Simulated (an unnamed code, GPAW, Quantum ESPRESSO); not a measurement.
# Photoemission of a SiC sheet with a substitutional Fe in every 6 sites, part 2 of 3

Wanted: the XPS lines and the band structure of a SiC sheet with a substitutional Fe in every 6 sites.

unnamed code, Quantum ESPRESSO 7.5 and GPAW 26.7.0; DFT, PBE, plane-wave PAW, default files, scalar-relativistic (the session's first sound run).

So far, gap on the path (eV): step 2 (the plain sheet) 2.55.

## (4) Bands, DOS and potential (continued)

Sums over each group's atoms; a table of it gives point samples, which can step over narrow peaks. Table of DOS of the group by E, zero at the Fermi level; values in states/eV:

| E (eV) | centre: C 2p | centre: Fe 3d | next shell: Si 3p | centre: C 2s | next shell: Si 3s | centre: Fe 4s |
| --- | --- | --- | --- | --- | --- | --- |
| -15 | 0 | 0 | 0 | 0 | 0 | 0 |
| -14 | 0.00504 | 0.00175 | 0.00256 | 0.0858 | 0.0663 | 0.0171 |
| -13 | 0.166 | 0.0261 | 0.193 | 0.926 | 0.624 | 0.0370 |
| -12 | 0.119 | 0.0394 | 0.302 | 0.749 | 0.302 | 0.0225 |
| -11 | 0.0586 | 0.138 | 1.19 | 2.52 | 0.0905 | 0.108 |
| -10 | 0 | 0 | 0 | 0 | 0 | 0 |
| -9 | 0 | 0 | 0 | 0 | 0 | 0 |
| -8 | 0.163 | 0.00185 | 0.00835 | 0.0123 | 0.143 | 1.1e-4 |
| -7 | 0.459 | 0.0778 | 0.115 | 0.121 | 0.178 | 0.00561 |
| -6 | 1.27 | 0.409 | 0.399 | 0.212 | 0.191 | 0.0608 |
| -5 | 0.484 | 0.0926 | 0.220 | 0.0120 | 0.0358 | 0.00915 |
| -4 | 2.14 | 0.939 | 0.718 | 0.0977 | 0.0884 | 0.0467 |
| -3 | 2.14 | 0.991 | 0.523 | 0.0192 | 0.0175 | 0.0260 |
| -2 | 2.69 | 1.67 | 0.141 | 0.0130 | 0.00989 | 0.0238 |
| -1 | 0.154 | 2.04 | 0.330 | 0.00667 | 0.0224 | 0.144 |
| 0 | 0.897 | 1.51 | 0.424 | 0.0203 | 0.0484 | 0.0848 |
| 1 | 1.68 | 2.16 | 0.342 | 0.500 | 0.159 | 0.0283 |
| 2 | 0.0678 | 0.0235 | 0.348 | 0.00295 | 9.2e-4 | 0.00114 |
| 3 | 0.514 | 0.108 | 0.871 | 0.146 | 0.0744 | 0.236 |
| 4 | 0.214 | 0.0219 | 0.243 | 0.123 | 0.250 | 0.0284 |

This run's widths, added to any smearing of the DOS itself: Gaussian 0.3 eV, Lorentzian 0.1 eV plus 0.03 an eV of depth. Intensity against binding energy, zero at the Fermi level; values in % of the maximum within 13 eV:

| binding energy (eV) | 21.2 eV | 150 eV | 400 eV | 1486.7 eV | 8047.8 eV |
| --- | --- | --- | --- | --- | --- |
| -1 | 0.679 | 1.19 | 1.18 | 1.28 | 0.802 |
| 0 | 15.4 | 41.1 | 40.9 | 41.4 | 21.1 |
| 1 | 11.6 | 57.1 | 57.1 | 56.7 | 29.2 |
| 2 | 60.2 | 52.6 | 49.9 | 46.3 | 12.9 |
| 3 | 64.6 | 45.6 | 43.3 | 43.4 | 18.1 |
| 4 | 68.3 | 46.0 | 44.6 | 51.8 | 37.5 |
| 5 | 18.6 | 9.07 | 8.89 | 12.9 | 14.3 |
| 6 | 29.5 | 17.2 | 17.8 | 31.6 | 42.9 |
| 7 | 17.5 | 7.92 | 9.17 | 25.4 | 45.5 |
| 8 | 8.97 | 3.29 | 4.35 | 16.6 | 34.7 |
| 9 | 1.24 | 1.03 | 1.26 | 3.49 | 5.51 |
| 10 | 1.34 | 2.21 | 2.82 | 7.59 | 10.2 |
| 11 | 9.86 | 20.3 | 26.2 | 70.2 | 89.1 |
| 12 | - | 11.0 | 15.0 | 48.0 | 76.5 |
| 13 | - | 10.4 | 15.2 | 56.0 | 102 |
| 14 | - | 3.71 | 5.55 | 21.4 | 41.6 |
| 15 | - | 0.660 | 0.933 | 3.27 | 5.92 |

Maxima picked by a test of local sharpness, so broad peaks and shoulders can be missing; peaks within 0.45 eV of a curve's cut are left out. Valence peaks, by row:

| photon energy (eV) | binding energy (eV) | height (% of the maximum within 13 eV) | main shell | its share (%) |
| --- | --- | --- | --- | --- |
| 21.2 | 7.4 | 27 | C 2p | 90.35 |
| 21.2 | 6.2 | 35.17 | C 2p | 89.56 |
| 21.2 | 3.4 | 100 | C 2p | 92.6 |
| 21.2 | 2.1 | 64.92 | C 2p | 91.91 |
| 21.2 | 0.25 | 27.21 | C 2p | 64.36 |
| 150 | 13.05 | 10.45 | C 2s | 64.73 |
| 150 | 11.05 | 20.51 | C 2s | 70.65 |
| 150 | 7.35 | 9.956 | Fe 3d | 31.95 |
| 150 | 6.2 | 21.23 | Fe 3d | 66.02 |
| 150 | 3.4 | 72.26 | Fe 3d | 83.16 |
| 150 | 2.15 | 56.98 | Fe 3d | 89.55 |
| 150 | 0.9 | 63.15 | Fe 3d | 96.36 |
| 150 | 0.3 | 100 | Fe 3d | 95.57 |
| 400 | 13.05 | 15.3 | C 2s | 58.31 |
| 400 | 11.05 | 26.48 | C 2s | 72.18 |
| 400 | 7.4 | 12.35 | Si 3s | 39.71 |
| 400 | 6.2 | 22.1 | Fe 3d | 62.91 |
| 400 | 3.4 | 69.05 | Fe 3d | 86.32 |
| 400 | 2.15 | 54.18 | Fe 3d | 93.43 |
| 400 | 0.9 | 63.23 | Fe 3d | 95.47 |
| 400 | 0.35 | 100 | Fe 3d | 94.9 |
| 1487 | 13.1 | 56.94 | Si 3s | 48.97 |
| 1487 | 12.15 | 48.87 | C 2s | 54.31 |
| 1487 | 11.05 | 71.35 | C 2s | 76.8 |
| 1487 | 7.45 | 42.62 | Si 3s | 70.34 |
| 1487 | 6.2 | 39.93 | Si 3s | 34.25 |
| 1487 | 3.45 | 71.12 | Fe 3d | 73.61 |
| 1487 | 2.15 | 50.41 | Fe 3d | 88.71 |
| 1487 | 0.9 | 62.72 | Fe 3d | 85.01 |
| 1487 | 0.3 | 100 | Fe 3d | 83.74 |
| 8048 | 13.15 | 105 | Si 3s | 64.23 |
| 8048 | 12.2 | 79.83 | Si 3s | 55.48 |
| 8048 | 11.1 | 91.68 | C 2s | 67.32 |
| 8048 | 7.45 | 85.36 | Si 3s | 84.93 |
| 8048 | 6.2 | 54.88 | Si 3s | 60.27 |
| 8048 | 4.3 | 43.66 | Fe 4s | 42.82 |
| 8048 | 2.15 | 14.16 | Fe 3d | 43.92 |
| 8048 | 0.9 | 31.38 | Fe 4s | 56.13 |
| 8048 | 0.3 | 49.99 | Fe 4s | 49.85 |

From the Fermi level. The planar mean, electrostatic potential by z:

| z (Å) | planar mean, electrostatic potential (eV) |
| --- | --- |
| 0.0 | 4.55 |
| 0.5 | 4.68 |
| 1.0 | 4.73 |
| 1.5 | 4.73 |
| 2.0 | 4.73 |
| 2.5 | 4.73 |
| 3.0 | 4.72 |
| 3.5 | 4.72 |
| 4.0 | 4.72 |
| 4.5 | 4.69 |
| 5.0 | 4.57 |
| 5.5 | 4.07 |
| 6.0 | 2.02 |
| 6.5 | -6.55 |
| 7.0 | -19.2 |
| 7.5 | -12.8 |
| 8.0 | -2.34 |
| 8.5 | 2.58 |
| 9.0 | 3.86 |
| 9.5 | 4.22 |
| 10.0 | 4.32 |
| 10.5 | 4.35 |
| 11.0 | 4.36 |
| 11.5 | 4.36 |
| 12.0 | 4.36 |
| 12.5 | 4.36 |
| 13.0 | 4.36 |
| 13.5 | 4.36 |
| 14.0 | 4.40 |

The intensity has structure finer than the step of the table below, so its rows give means over 1 eV, whole bins alone (the curve runs from -15.7 to 1.43 eV). Peaks (eV: height): Fe L-alpha -3.4: 69.5, -2.2: 59.1, -0.4: 99.2; Si K-beta -11.1: 61.8, -3.6: 99.9, -0.4: 52.7; Si K-beta, E along x -11.1: 92.4, -6.2: 50.1, -3.8: 64.6; Si K-beta, E along y -11.1: 92.4, -6.2: 50.1, -3.8: 64.6; Si K-beta, E along z -3.5: 173, -0.4: 136.

Shapes are the site's partial DOS without matrix elements, which overweights lines from ligand s bands. The intensity by emission energy less the core level's binding energy, zero at the Fermi level; means over each step; 7 of 10 lines; values in % of the unpolarised maximum:

| emission energy less the core level's binding energy (eV) | Fe L-alpha | Si K-beta | Si K-beta, E along x | Si K-beta, E along y | Si K-beta, E along z | Si L2,3 | C K |
| --- | --- | --- | --- | --- | --- | --- | --- |
| -15 | 0.251 | 2.31 | 3.30 | 3.30 | 0.324 | 3.87 | 0.214 |
| -14 | 0.550 | 6.42 | 9.41 | 9.41 | 0.425 | 34.5 | 0.895 |
| -13 | 1.15 | 17.7 | 26.3 | 26.3 | 0.565 | 75.3 | 2.75 |
| -12 | 1.93 | 34.0 | 50.7 | 50.7 | 0.638 | 46.5 | 2.65 |
| -11 | 2.98 | 52.7 | 78.7 | 78.7 | 0.738 | 16.8 | 1.53 |
| -10 | 1.16 | 15.3 | 22.5 | 22.5 | 0.939 | 3.16 | 0.643 |
| -9 | 0.964 | 6.05 | 8.43 | 8.43 | 1.29 | 3.23 | 1.10 |
| -8 | 2.19 | 11.2 | 15.8 | 15.8 | 1.94 | 43.3 | 10.5 |
| -7 | 6.40 | 21.5 | 30.6 | 30.6 | 3.29 | 50.9 | 18.5 |
| -6 | 12.3 | 31.4 | 43.7 | 43.7 | 7.00 | 26.7 | 23.6 |
| -5 | 14.2 | 37.4 | 43.4 | 43.5 | 25.3 | 8.87 | 21.9 |
| -4 | 49.1 | 81.5 | 63.0 | 63.0 | 119 | 16.7 | 69.5 |
| -3 | 54.5 | 71.5 | 42.3 | 42.3 | 130 | 5.30 | 66.6 |
| -2 | 47.7 | 26.5 | 13.6 | 13.6 | 52.2 | 1.78 | 44.6 |
| -1 | 59.2 | 32.4 | 7.97 | 7.96 | 81.0 | 4.21 | 6.76 |
| 0 | 54.7 | 32.3 | 6.47 | 6.47 | 81.2 | 6.70 | 10.1 |

Sums over each group's atoms; left-over states aren't shared out by site. Site centres, by row:

| group | element | shell | occupied states | centre of occupied part (eV) | centre up to the window's top (eV) |
| --- | --- | --- | --- | --- | --- |
| centre | Fe | 4s | 0.5475 | -5.931 | -2.549 |
| centre | Fe | 3d | 6.837 | -2.531 | -1.541 |
| centre | C | 2s | 3.729 | -10.96 | -9.04 |
| centre | C | 2p | 10.46 | -4.096 | -2.909 |
| next shell | Si | 3s | 1.897 | -9.651 | -7.433 |
| next shell | Si | 3p | 4.184 | -5.756 | -3.254 |

Shapes are the site's partial DOS without matrix elements, which overweights lines from ligand s bands. Emission peaks, by row, the first 40 of 48 rows:

| line | energy (eV) | height (%) |
| --- | --- | --- |
| Fe L-alpha | -6.2 | 15.9 |
| Fe L-alpha | -3.4 | 69.8 |
| Fe L-alpha | -2.15 | 59.36 |
| Fe L-alpha | -0.35 | 100 |
| Si K-beta | -11.05 | 61.93 |
| Si K-beta | -7.3 | 21.55 |
| Si K-beta | -6.15 | 35.55 |
| Si K-beta | -3.55 | 100 |
| Si K-beta | -0.35 | 52.89 |
| Si K-beta, E along x | -11.05 | 92.52 |
| Si K-beta, E along x | -7.3 | 30.99 |
| Si K-beta, E along x | -6.15 | 50.28 |
| Si K-beta, E along x | -3.8 | 64.58 |
| Si K-beta, E along x | -0.35 | 10.11 |
| Si K-beta, E along y | -11.05 | 92.54 |
| Si K-beta, E along y | -7.3 | 30.97 |
| Si K-beta, E along y | -6.15 | 50.26 |
| Si K-beta, E along y | -3.8 | 64.58 |
| Si K-beta, E along y | -0.35 | 10.1 |
| Si K-beta, E along z | -3.5 | 173.2 |
| Si K-beta, E along z | -0.35 | 136.6 |
| Si L2,3 | -13.1 | 86.34 |
| Si L2,3 | -12.25 | 56.01 |
| Si L2,3 | -7.5 | 100 |
| Si L2,3 | -6.2 | 46.24 |
| Si L2,3 | -4.25 | 18.04 |
| Si L2,3 | -3.85 | 18.15 |
| Si L2,3 | -0.8 | 7.278 |
| Si L2,3 | -0.3 | 15.69 |
| C K | -7.45 | 26.67 |
| C K | -6.2 | 35.12 |
| C K | -4.25 | 60.78 |
| C K | -3.35 | 100 |
| C K | -2.1 | 65.69 |
| C K | -0.2 | 19.99 |
| C K, E along x | -7.45 | 39.71 |
| C K, E along x | -6.2 | 51.45 |
| C K, E along x | -4.3 | 76.44 |
| C K, E along x | -3.35 | 106.7 |
| C K, E along x | -2.15 | 19.94 |

Recipe: projected DOS times atomic cross section and asymmetry factor (linear light, 0° from the polarisation), occupied states only, Fermi edge at 300 K, a Lorentzian width of 0.1 eV growing by 0.03 eV per eV of binding energy, and a resolution of 0.3 eV. Each atom is damped by exp[−depth/(λ cos θ)], θ = 60° from the normal, λ from the universal curve. Curves are cut 10 eV under the photon energy, above any shell that the free atom's threshold puts out of reach, or at the lower edge of the window: 11.2 eV at 21.2 eV, 15.7 eV at 150 eV, 15.7 eV at 400 eV, 15.7 eV at 1486.7 eV and 15.7 eV at 8047.8 eV. A star in tables and legends marks shells that hold the states left over by the projection (0.9 % of the filled ones), a stand-in for orbitals that the files don't project on. Matrix elements of the solid and inelastic losses aren't modelled, nor non-dipole terms, which matter above 3 keV.

How the area divides among the shells (%):

| shell | 21.2 eV | 150 eV | 400 eV | 1486.7 eV | 8047.8 eV |
| --- | --- | --- | --- | --- | --- |
| Fe 4s | 0.1 | 0.3 | 0.8 | 4.2 | 16.1 |
| Fe 3d | 7.3 | 73.9 | 70.3 | 39.4 | 4.9 |
| Si 3s | 0.5 | 2.8 | 6.0 | 22.9 | 49.6 |
| Si 3p | 1.2 | 4.5 | 5.4 | 5.5 | 1.7 |
| C 2s | 4.0 | 11.5 | 14.5 | 26.5 | 27.2 |
| C 2p | 86.9 | 6.9 | 2.7 | 1.0 | 0.2 |

States with weight above 0.08 nearest the zero at K of the zone, within the window kept, -8.0 to 4.5 eV (levels that the program groups as degenerate share a row):

| E (eV) | weight, total | spin |
| --- | --- | --- |
| -1.08 | 0.31 | up |
| -0.39 | 0.31 | down |
| 0.52 | 0.42 | up |
| 0.52 | 0.42 | up |
| 0.84 | 0.40 | down |
| 0.84 | 0.40 | down |
| 1.52 | 0.23 | up |
| 1.52 | 0.23 | up |
| 1.72 | 0.50 | up |
| 1.76 | 0.25 | down |

States with weight above 0.08 nearest the zero at Γ of the zone, within the window kept, -8.0 to 4.5 eV (levels that the program groups as degenerate share a row):

| E (eV) | weight, total | spin |
| --- | --- | --- |
| -1.08 | 0.37 | up |
| -0.39 | 0.38 | down |
| 0.52 | 0.17 | up |
| 0.52 | 0.17 | up |
| 0.84 | 0.20 | down |
| 0.84 | 0.20 | down |
| 1.52 | 0.53 | up |
| 1.52 | 0.53 | up |
| 1.76 | 0.49 | down |
| 1.76 | 0.49 | down |

States with weight above 0.08 nearest the zero at M of the zone, within the window kept, -8.0 to 4.5 eV (levels that the program groups as degenerate share a row):

| E (eV) | weight, total | spin |
| --- | --- | --- |
| -0.86 | 0.35 | up |
| -0.75 | 0.25 | up |
| -0.27 | 0.40 | down |
| -0.26 | 0.26 | down |
| -0.13 | 0.57 | up |
| 0.22 | 0.48 | down |
| 0.44 | 0.34 | up |
| 0.73 | 0.36 | down |
| 1.20 | 0.38 | up |
| 1.47 | 0.37 | down |

The largest force component on a free atom is 0.029 eV/Å, so the atoms are at rest for these settings too. The work function differs by 0.06 eV from that of the relaxation's coarser mesh, a measure of the mesh error. At the Fermi level the DOS is 2.90 states/eV a cell, and on the broadened curves Fe 3d holds 49 % of the total there.

## (5) The same cell in Quantum ESPRESSO

This step: DFT, PBE, plane waves, ultrasoft GBRV pseudopotentials, scalar-relativistic (Quantum ESPRESSO 7.5).

The main run's cell is run in Quantum ESPRESSO, with other potentials, to see which digits hang on the program.

File scf.in:

```
&control
  calculation = 'scf'
  prefix = 'pes'
  outdir = './tmp'
  pseudo_dir = './pp'
  tprnfor = .true.
  tefield = .true.
  dipfield = .true.
/
&system
  ibrav = 0
  nat = 6
  ntyp = 3
  ecutwfc = 40.0
  ecutrho = 200.0
  occupations = 'smearing'
  nbnd = 27
  smearing = 'fd'
  degauss = 0.0022
  nspin = 2
  starting_magnetization(1) = 0.188
  starting_magnetization(3) = 0.075
  edir = 3
  emaxpos = 0.98
  eopreg = 0.04
  eamp = 0.0
/
&electrons
  conv_thr = 3.6e-08
  mixing_beta = 0.3
  electron_maxstep = 120
  mixing_mode = 'local-TF'
/
ATOMIC_SPECIES
Fe 55.8450 fe_pbe_v1.5.uspp.F.UPF
Si 28.0850 si_pbe_v1.uspp.F.UPF
C 12.0110 c_pbe_v1.2.uspp.F.UPF
CELL_PARAMETERS angstrom
 4.642500000 2.680348625 0.000000000
 -4.642500000 2.680348625 0.000000000
 0.000000000 0.000000000 14.628295004
ATOMIC_POSITIONS crystal
Fe 0.332133822 0.333620753 0.516166001
Si 0.665376563 1.000222208 0.478721690
C 0.332014890 0.011290059 0.481678991
C 1.009737030 0.333536476 0.481679592
Si -0.001229068 0.666888482 0.478742562
C 0.654364982 0.655848608 0.481587315
K_POINTS automatic
12 12 1 0 0 0
```

On the command line:

```console
> OMP_NUM_THREADS=1 mpirun -n 8 pw.x -nk 8 -in scf.in > scf.out
```

Numbers from this step:

| Property | Result |
| --- | --- |
| free energy | -4130.6510 eV |
| Fermi energy | -1.830 eV |
| absolute magnetization | 0.96 μB |
| magnetization | 0.81 μB |
| site moments | 0.5652, 0.0059, -0.0061, -0.0061, 0.0059, -0.0061 μB |

The cell carries a net spin moment of 0.81 μB and an absolute one of 0.96 μB.

## (6) Quantum ESPRESSO: planar potential

pp.x writes the bare plus Hartree potential and average.x takes its planar mean, whose flat part in the vacuum is the vacuum level.

File pp.in:

```
&inputpp
  prefix = 'pes'
  outdir = './tmp'
  filplot = 'v.dat'
  plot_num = 11
/
```

File average.in:

```
1
v.dat
1.0
400
3
3.779
```

On the command line:

```console
> OMP_NUM_THREADS=1 pp.x -in pp.in > pp.out
> OMP_NUM_THREADS=1 average.x < average.in > average.out
```

This step gave:

```yaml
work_function_upper_face: 4.383 eV
work_function_lower_face: 4.734 eV
```

From the Fermi level. Table of planar mean, electrostatic potential by z:

| z (Å) | planar mean, electrostatic potential (eV) |
| --- | --- |
| 0.0 | 4.56 |
| 0.5 | 4.73 |
| 1.0 | 4.73 |
| 1.5 | 4.73 |
| 2.0 | 4.73 |
| 2.5 | 4.73 |
| 3.0 | 4.73 |
| 3.5 | 4.73 |
| 4.0 | 4.73 |
| 4.5 | 4.70 |
| 5.0 | 4.58 |
| 5.5 | 4.09 |
| 6.0 | 2.02 |
| 6.5 | -6.09 |
| 7.0 | -19.1 |
| 7.5 | -13.9 |
| 8.0 | -2.43 |
| 8.5 | 2.62 |
| 9.0 | 3.89 |
| 9.5 | 4.24 |
| 10.0 | 4.34 |
| 10.5 | 4.37 |
| 11.0 | 4.38 |
| 11.5 | 4.38 |
| 12.0 | 4.38 |
| 12.5 | 4.38 |
| 13.0 | 4.38 |
| 13.5 | 4.38 |
| 14.0 | 4.38 |
| 14.5 | 4.48 |

## (7) Projected DOS and spectra

projwfc.x splits the states by atom and shell, which the spectra need, since each shell has its own cross section.

File projwfc.in:

```
&projwfc
  prefix = 'pes'
  outdir = './tmp'
  filpdos = 'pes'
  ngauss = 0
  degauss = 0.01102
  DeltaE = 0.05
  Emin = -31.83
  Emax = 10.17
/
```

On the command line:

```console
> OMP_NUM_THREADS=1 mpirun -n 8 projwfc.x -in projwfc.in > projwfc.out
```

Numbers from this step:

```yaml
share_of_occupied_states_in_no_projected_shell: 0.0101 of the occupied states in the window
dos_at_the_fermi_level: 2.918 states/eV/cell
```

## (8) Quantum ESPRESSO: bands

The bands are solved at chosen points on the fixed potential, and their plane-wave coefficients give each state's weight in the small cell's zone.

bands.in, as its differences from scf.in of step 5:

```diff
@@ -1,3 +1,3 @@
 &control
-  calculation = 'scf'
+  calculation = 'bands'
   prefix = 'pes'
@@ -5,3 +5,3 @@
   pseudo_dir = './pp'
-  tprnfor = .true.
+  verbosity = 'high'
   tefield = .true.
@@ -32,2 +32,3 @@
   mixing_mode = 'local-TF'
+  diago_full_acc = .true.
 /
@@ -48,3 +49,12 @@
 C 0.654364982 0.655848608 0.481587315
-K_POINTS automatic
-12 12 1 0 0 0
+K_POINTS crystal
+47
+ 0.00000000 0.00000000 0.00000000 1
+ -0.05000000 0.00000000 0.00000000 1
+ -0.10000000 0.00000000 0.00000000 1
+ -0.15000000 0.00000000 0.00000000 1
+ -0.20000000 0.00000000 0.00000000 1
+ -0.25000000 0.00000000 0.00000000 1
+ ! [... 39 more points ...]
+ 0.00000000 -0.10000000 0.00000000 1
+ 0.00000000 -0.05000000 0.00000000 1
```

On the command line:

```console
> OMP_NUM_THREADS=1 mpirun -n 8 pw.x -nk 8 -in bands.in > bands.out
```

A(k,E), total, spin up over k along the path and E. Zero: Fermi level.

Values in eV⁻¹, 12 rows by 16 columns, each cell a mean:
```
0.09 0.31 0.66 0.98 1.01 1.60 1.52 1.57 1.36 0.86 1.16 0.51 0.31 0.18 0.22 0.09
0.08 0.27 0.23 0.15 0.55 0.72 0.66 0.72 0.71 0.33 0.07 0.50 0.59 0.53 0.30 0.08
0.72 0.33 0.10 0.22 0.12 0.59 1.01 0.84 0.26 0.16 0.36 0.30 0.30 0.14 0.38 0.73
0.71 0.70 0.53 0.44 0.76 0.56 0.27 0.37 0.76 0.57 0.24 0.35 0.60 0.90 0.84 0.72
0.27 0.38 0.62 0.61 0.49 0.33 0.32 0.32 0.39 0.62 0.76 0.84 0.67 0.50 0.33 0.27
0.64 0.63 0.54 0.30 0.32 0.34 0.34 0.34 0.34 0.26 0.31 0.38 0.42 0.55 0.63 0.65
0.25 0.37 0.61 0.98 0.91 0.90 0.88 0.91 0.92 1.21 1.27 1.02 0.71 0.57 0.42 0.26
0.36 0.50 0.73 0.83 0.99 1.00 0.95 0.98 1.01 0.71 0.38 0.30 0.45 0.51 0.38 0.35
0.80 0.54 0.31 0.29 0.14 0.17 0.24 0.19 0.09 0.06 0.05 0.03 0.04 0.08 0.48 0.80
0.05 0.16 0.25 0.12 0.10 0.04 0.02 0.02 0.11 0.26 0.50 0.55 0.16 0.14 0.11 0.05
0.39 0.32 0.16 0.07 0.03 0.01 0.01 0.01 0.02 0.01 0.02 0.10 0.51 0.49 0.43 0.39
0.01 0.01 0.01 0.01 0.00 0.00 0.00 0.00 0.00 0.00 0.01 0.01 0.01 0.01 0.01 0.01
```
Columns: k along the path (Å⁻¹) from 0 to 3.20; rows upwards: E (eV) from -9.7 to 4.57.

Peaks of A(k,E) at the labelled points: for each region the eleven nearest the zero at most, each over 6 % of that point's highest, less those above the energy where the solved bands run out; weight and spread sum the levels within three half widths or 0.3 eV, so near peaks share levels. Peaks of the spectral function:

| point | weight on | E (eV) | A (1/eV) | weight near the peak | rms spread of levels (eV) |
| --- | --- | --- | --- | --- | --- |
| K | total | -3.7 | 1.655 | 0.902 | 0.157 |
| K | total | -3.46 | 1.264 | 0.564 | 0.12 |
| K | total | -2.14 | 3.418 | 0.812 | 0 |
| K | total | -1.78 | 3.577 | 0.849 | 0 |
| K | total | -1.08 | 1.312 | 0.305 | 0 |
| K | total | -0.38 | 1.274 | 0.299 | 0 |
| K | total | 0.5 | 3.637 | 0.87 | 0 |
| K | total | 0.86 | 3.552 | 0.828 | 0 |
| K | total | 1.52 | 2.326 | 1.877 | 0.106 |
| K | total | 1.78 | 5.173 | 1.877 | 0.106 |
| K | total | 2.36 | 0.464 | 0.118 | 0.056 |
| Γ | total | -3.46 | 6.659 | 2.872 | 0.12 |
| Γ | total | -2.14 | 1.626 | 0.377 | 0 |
| Γ | total | -1.78 | 1.344 | 0.302 | 0 |
| Γ | total | -1.08 | 1.623 | 0.39 | 0 |
| Γ | total | -0.38 | 1.671 | 0.403 | 0 |
| Γ | total | 0.5 | 1.178 | 0.259 | 0 |
| Γ | total | 0.86 | 1.568 | 0.344 | 0 |
| Γ | total | 1.52 | 5.141 | 2.245 | 0.131 |
| Γ | total | 1.78 | 4.827 | 2.245 | 0.131 |
| Γ | total | 2.38 | 4.976 | 1.765 | 0.056 |
| Γ | total | 2.44 | 4.977 | 1.765 | 0.056 |
| M | total | -2.7 | 1.835 | 0.846 | 0.13 |
| M | total | -2.34 | 2.331 | 1.345 | 0.195 |
| M | total | -2.06 | 2.859 | 1.156 | 0.147 |
| M | total | -0.86 | 1.834 | 0.544 | 0.048 |
| M | total | -0.22 | 3.565 | 1.265 | 0.056 |
| M | total | -0.16 | 3.664 | 1.265 | 0.056 |
| M | total | 0.24 | 2.646 | 0.889 | 0.094 |
| M | total | 0.42 | 1.892 | 0.889 | 0.094 |
| M | total | 0.74 | 1.694 | 0.364 | 0 |
| M | total | 1.18 | 1.777 | 0.394 | 0 |
| M | total | 1.5 | 1.665 | 0.375 | 0 |

Levels are drawn here with a half width of 0.08 eV, so heights of A(k,E) don't compare between steps with other widths.

(Continued in part 3 of 3.)

[Logs are printed without paths, hosts, clocks, repeated set-up lines and the standing remarks that a program may print on its own settings, such as how far it seeks lower states.]

[Hosts, paths, dates, database ids (printed as entryN), source tags and the programs' standing remarks are cut or masked in the printed files.]

[Maps of the electrostatic potential energy from the unnamed code leave out the sawtooth potential of an applied field or a dipole correction, so their vacuum need not be flat; work functions include it.]
